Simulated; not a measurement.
Level of theory: DFT PBE, scalar-relativistic, plane waves, PAW. Cutoff 420 eV, Γ-centred meshes of about 0.25 Å⁻¹ or finer for metals and 0.3 Å⁻¹ for insulators (2π included), Gaussian smearing. Collinear spin where magnetic atoms keep a moment.

Relaxed structures of V2S5, with energies over the first row. Coordination counts S atoms around V (those within 1.25 times the shortest such distance or 1.15 times the sum of covalent radii; a plus sign parts nearer from farther groups).

```tsv
#	form	sites	V (Å³/atom)	coordination	ΔE (meV/atom)	moments
1	P31m	V 2b; S 2b, 3c	33.7	V 1+3	0	no moments
2	Pmmn	V 4e; S 4e, 2a, 4e	28.9	V 1+4	1	no moments
```

A further structure, relaxed alike (opposed moments up to 0.4 μB):

```yaml
crystal:
  lattice:
    - [6.37167, 0.00000, 0.00000]
    - [-3.18584, 5.51803, 0.00000]
    - [0.00000, 0.00000, 11.45527]
  atoms:
    - { symbol: V, position: [0.50000, 0.00000, 0.00000] }
    - { symbol: V, position: [0.00000, 0.50000, 0.00000] }
    - { symbol: V, position: [0.50000, 0.50000, 0.00000] }
    - { symbol: V, position: [0.00000, 0.00000, 0.00000] }
    - { symbol: S, position: [0.00000, 0.00000, 0.41671] }
    - { symbol: S, position: [0.00000, 0.00000, 0.58329] }
    - { symbol: S, position: [0.66650, 0.83325, 0.12806] }
    - { symbol: S, position: [0.16675, 0.83325, 0.12806] }
    - { symbol: S, position: [0.33350, 0.16675, 0.87194] }
    - { symbol: S, position: [0.83325, 0.66650, 0.87194] }
    - { symbol: S, position: [0.66667, 0.33333, 0.12817] }
    - { symbol: S, position: [0.83325, 0.16675, 0.87194] }
    - { symbol: S, position: [0.33333, 0.66667, 0.87183] }
    - { symbol: S, position: [0.16675, 0.33350, 0.12806] }
```

**Question.** Where does it fall in the ranking, and at what energy?

**Answer.** It is the lowest, 135 meV/atom below row 1, with space group P-3m1 (No. 164) and 28.8 Å³/atom. Counting S atoms around V, this cell has V 6 and row 1 has V 1+3. This cell holds S–S pairs (shortest 1.91 Å); in row 1 the shortest S–S distance is 3.49 Å. V on a site of symmetry 2/m has 6 S at 2.35 Å; around V on a site of symmetry -3m lie 6 S at 2.35 Å; around S on a site of symmetry 3m lies 1 S at 1.91 Å; around S on a site of symmetry m lie 3 V at 2.35 Å; 1 more site not described.

Weakly bound directions are ill-defined at this level, which has no dispersion term (P-3m1, P31m, Pmmn), and this can change margins and order among such cells. No Hubbard U is applied to the 3d shell of V. Trial moments fell under 0.15 μB along the way in P31m and Pmmn; another start might hold them. Cells relaxed within their symmetry can be saddle points. Some structure types and database cells were kept out of the candidates from the start, so a known form may be missing.

Timing: 5 of the runs behind this (PBE cell relaxation; inputs of 7 to 14 atoms) took 33 s to 22 min of wall time each (median 4.1 min), on one thread of Intel Xeon Platinum 8259CL (Skylake/Cascade Lake). Launch command: `dft run input.yaml --threads 1 --pin off --max-ram 2560MiB --backend cpu --events-out ev --progress --plain --runs-dir out`. The hosts were shared, so the times are rough. The program was a development build.
